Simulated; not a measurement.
**Li2Se (antifluorite): gap against strain (epitaxial in the xy plane)**

Li2Se built on the antifluorite prototype, relaxed with r2SCAN in a plane-wave code, then strained (epitaxial in the xy plane; changes of length per length, axes as in the cell below) with the atoms relaxed again within the symmetry that is left. It is cubic, Fm-3m (No. 225); a = 5.987 Å in the conventional setting, 17.88 Å³ an atom. Se is surrounded by 8 Li at 2.59 Å; Li is surrounded by 4 Se at 2.59 Å. (Simulation; spin polarisation is off.)

```xyz
3
Lattice="0.0000 2.9935 2.9935 2.9935 0.0000 2.9935 2.9935 2.9935 0.0000" Properties=species:S:1:pos:R:3 pbc="T T T"
Se    0.0000    0.0000    0.0000
Li    1.4968    1.4968    1.4968
Li    4.4903    4.4903    4.4903
```

Gaps are the least over each mesh (PBE 8×8×8, r2SCAN 8×8×8, HSE06 6×6×6 when unstrained) and the special points, which keep their unstrained names; stress is the change from the unstrained cell, compression positive.

```
strain (%)  free normal strain (%)  gap, PBE (eV)  gap, r2SCAN (eV)  gap, HSE06 (eV)  edges, HSE06  in-plane stress, r2SCAN (GPa)  energy rise, r2SCAN (meV/atom)
      -1.0                   +0.50          2.925             3.429            3.766         Γ → X                          +0.82                             0.8
       0.0                    0.00          2.974             3.478            3.816         Γ → X                           0.00                             0.0
      +2.0                   -1.00          2.865             3.363            3.703         Γ → X                          -1.49                             3.5
      +2.5                   -1.24          2.841             3.338            3.678         Γ → X                          -1.84                             5.5
```

Between zero and the nearest strains the slope of the HSE06 gap against strain is +0.050 eV per percent for negative and -0.057 for positive strain; it falls either way, as happens when edge states split or other valleys take over.

The runs are scalar-relativistic, without spin-orbit coupling.

The meshes of the hybrids are coarse, so their gaps aren't converged to the digits shown.

Wall times with 3 atoms in the input: PBE single point (4 runs), 1.6 to 4.8 s each; r2SCAN single point (4 runs), 3 to 9.9 s each; HSE06 single point (4 runs), 74 s to 4.6 min each. They ran on 2 threads of Arm Neoverse V1 (where recorded). This isn't a like-for-like benchmark. Some hosts were shared with other jobs. The program was a development build.
